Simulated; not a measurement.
Input deck for the program, then the block of the output on the nuclei.

The cell is a structure deposited in the COD whose atoms were relaxed with PBE, the cell held.

```yaml
crystal:
  lattice:
    - [-4.81, 4.81, 2.45]
    - [4.81, -4.81, 2.45]
    - [4.81, 4.81, -2.45]
  atoms:
    - { symbol: Si, position: [0.75, 0.75, 0.0] }
    - { symbol: Si, position: [0.25, 0.25, 0.0] }
    - { symbol: Si, position: [0.1673891746, 0.6673891746, 0.8347783492] }
    - { symbol: Si, position: [0.6673891746, 0.8326108254, 0.5] }
    - { symbol: Si, position: [0.8326108254, 0.3326108254, 0.1652216508] }
    - { symbol: Si, position: [0.3326108254, 0.1673891746, 0.5] }
    - { symbol: Mo, position: [0.25, 0.75, 0.5] }
    - { symbol: Mo, position: [0.75, 0.25, 0.5] }
    - { symbol: Mo, position: [0.7240417365, 0.5766542779, 0.3006960144] }
    - { symbol: Mo, position: [0.5766542779, 0.2759582635, 0.8526125413] }
    - { symbol: Mo, position: [0.2759582635, 0.4233457221, 0.6993039856] }
    - { symbol: Mo, position: [0.4233457221, 0.7240417365, 0.1473874587] }
    - { symbol: Mo, position: [0.7759582635, 0.0766542779, 0.8526125413] }
    - { symbol: Mo, position: [0.9233457221, 0.7759582635, 0.6993039856] }
    - { symbol: Mo, position: [0.2240417365, 0.9233457221, 0.1473874587] }
    - { symbol: Mo, position: [0.0766542779, 0.2240417365, 0.3006960144] }
kpoints:
  mp_grid: { grid: [8, 8, 8] }
scf:
  occupations: { method: fermi_dirac, width: 0.05 }
hamiltonian:
  xc: r2scan
  pseudopotentials: { kind: paw, frozen_core: stored }
output:
  forces: true
  stress: true
  populations: true
  efg: { quadrupole_moments_barn: { Mo: -0.022 } }
```

```sh
dft run input.yaml --threads 1 --pin off --max-ram 3072MiB --backend cpu --events-out ev --progress --plain --runs-dir out
```

Of the output, the block on the nuclei alone is shown; the set-up, the SCF iterations, energies, forces and stress are cut. One atom of each set with nearly equal values is shown.

```
--- PAW observables at the nuclei: V_zz in 10²¹ V/m², potentials from the cell's mean, atoms counted from 1 ---
  atom   1  Si V_zz =    +3.248328   η = 0.0000   by run symmetry: allowed
            electrostatic potential = -1371.052788 V   contact ρ = none
  atom   3  Si V_zz =    +3.877853   η = 0.3690   by run symmetry: allowed
            electrostatic potential = -1371.077876 V   contact ρ = none
  atom   7  Mo V_zz =    +1.737612   η = 0.0000   by run symmetry: allowed   C_q = -0.9243 MHz
            electrostatic potential = -6360.121217 V   contact ρ = none
  atom   9  Mo V_zz =    +4.342826   η = 0.7582   by run symmetry: allowed   C_q = -2.3102 MHz
            electrostatic potential = -6359.867658 V   contact ρ = none
```

The run took 1.7 min of wall time (1.7 min of CPU time) and 1.8 GiB at its peak, on 1 thread of AMD EPYC 9R14 (Zen 4) (x86_64; 16 cores open to the job, memory cap 3.0 GiB, no GPU), a shared host with a load of 0.2 a core.

The run finds no gap above 0.1 eV (a metal, or nearly one), so the gradients can move by 10 % or more with the k-mesh. Without spin–orbit coupling (the program notes it for Mo) the gradients can shift by some per cent, and by up to a factor of two, as the program warns.
